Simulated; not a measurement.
System: WOF2, 4 atoms in the cell.

```xyz
4
Lattice="4.1108 0.0084 -0.0404 0.0084 3.9259 -0.0102 -0.0404 -0.0102 4.0298" Properties=species:S:1:pos:R:3 pbc="T T T"
W     1.0107    2.5978    0.8950
O     3.1136    2.6301    0.7162
F     0.9824    4.5640    0.9266
F     1.0773    2.5989    2.7739
```

All numbers below come from PBE+U, plane waves, PAW datasets (generated soft set 1) in a development build.

Cutoff 420 eV; k-mesh 2×2×2 Γ-centred; Fermi–Dirac smearing of 0.15 eV; starting moments W1 2 μB; no spin–orbit coupling; U(eff) = 3 eV on W d (Dudarev, default projectors).

As given, the pressure is 2.79 GPa.

```csv
atom,Fx (eV/Å),Fy (eV/Å),Fz (eV/Å),moment (μB)
W1,-0.038,0.217,-3.390,0.91
O2,-0.054,-0.166,0.689,-0.23
F3,0.100,-0.015,0.044,0.08
F4,-0.008,-0.009,2.690,0.07
```
Site moments are counted near each atom and needn't add up to the net moment.

**Question.** The cell is scaled to 98 % of its volume at fixed fractional coordinates. What happens?

**Answer.** The pressure rises by 2.994 GPa to 5.785 GPa, a clamped-ion bulk modulus of about 148 GPa at this volume, and the free energy changes by +8.7 meV/atom.

```tsv
atom	Fx (eV/Å)	Fy (eV/Å)	Fz (eV/Å)	moment (μB)
W1	0.029	0.222	-3.679	0.89
O2	-0.130	-0.164	0.677	-0.21
F3	0.092	-0.022	0.062	0.08
F4	0.008	-0.009	2.973	0.08
```
Site moments are counted near each atom and needn't add up to the net moment.

The stress includes the program's correction for the finite plane-wave basis.

The k-mesh is coarse, so these values belong to this mesh and can lie far from the converged ones. The program warned that the forces were not fully converged. The cell is a model and need not be the structure known for this compound. With open shells the self-consistent state may not be the lowest one.
